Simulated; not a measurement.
Method: DFT PBE, scalar-relativistic, plane waves, PAW. Settings: cutoff 420 eV, Γ-centred meshes spaced at most about 0.3 Å⁻¹, and about 0.25 Å⁻¹ or finer for metals (2π included), Gaussian smearing. No spin polarisation.

These are static total energies at zero pressure.

Compare these two cells of Ba₂In₂SbH₃, each relaxed at this level.

1.

```
CELL_PARAMETERS angstrom
2.58098 1.49013 11.13816
-2.58098 1.49013 11.13816
0.00000 -2.98026 11.13816
ATOMIC_POSITIONS crystal
Ba 0.88632 0.88632 0.88632
Ba 0.11368 0.11368 0.11368
In 0.70351 0.70351 0.70351
In 0.29649 0.29649 0.29649
Sb 0.50000 0.50000 0.50000
H 0.50000 0.50000 0.00000
H 0.00000 0.50000 0.50000
H 0.50000 0.00000 0.50000
```

2.

```
CELL_PARAMETERS angstrom
4.43125 0.00000 0.00000
-2.21562 3.83757 0.00000
0.00000 0.00000 12.36904
ATOMIC_POSITIONS crystal
Ba 0.00000 0.00000 0.24697
Ba 0.00000 0.00000 0.91621
In 0.66667 0.33333 0.44612
In 0.33333 0.66667 0.70110
Sb 0.00000 0.00000 0.57242
H 0.66667 0.33333 0.90056
H 0.33333 0.66667 0.30004
H 0.33333 0.66667 0.07108
```

Question: Which form is favoured at zero pressure, and by what margin per atom?

Answer: Cell 2 is lower, by 12 meV/atom. Cell 1 has space group R-3m (No. 166), 32.1 Å³/atom and a gap of 1.00 eV on its mesh; cell 2 has space group P3m1 (No. 156), 26.3 Å³/atom and no gap. Counting H or Sb atoms around Ba and In (for each partner element, those within 1.25 times its shortest distance or 1.15 times the sum of covalent radii, where it is the nearest in units of that sum or under 1.3; a plus sign parts groups by distance over the sum of covalent radii; a slash parts the counts of unlike sites), cell 1 has Ba 3, In 3 and cell 2 has Ba 4/3+4, In 3. The denser one is the lower, and pressure would at first widen the difference. In cell 1, Ba has 3 Sb at 3.47 Å and 3 In at 3.93 Å; around In lie 3 H at 1.93 Å, 3 In at 3.87 Å and 3 Ba at 3.93 Å; Sb is surrounded by 6 Ba at 3.47 Å; H has 2 In at 1.93 Å. In cell 2, Ba on its first site has 3 H at 2.64 Å, 3 H at 3.36 Å, 3 In at 3.55 Å and 1 Sb at 4.03 Å; In on its first site has 3 Sb at 3.00 Å, 3 H at 3.13 Å and 3 Ba at 3.55 Å; Sb is surrounded by 6 In at 3.00–3.01 Å; H on its first site is surrounded by 3 Ba at 2.57 Å and 3 H at 3.32 Å; 4 more sites not described. Both come from invented guesses. The lowest form computed isn't among them: it has space group R-3m (No. 166), 25.6 Å³/atom and lies 121 meV/atom below the best shown.

For metals, differences of a few meV/atom aren't resolved. These runs have no spin–orbit coupling, which can matter for Sb. Kohn–Sham gaps at this level usually fall short of measured ones. The missing spin–orbit coupling can work the other way here. With hydrogen, zero-point motion can shift such differences by 10 meV/atom or more. Cells relaxed within their symmetry can be saddle points. Some candidate types were left out of the draw beforehand, so a known form may be missing.
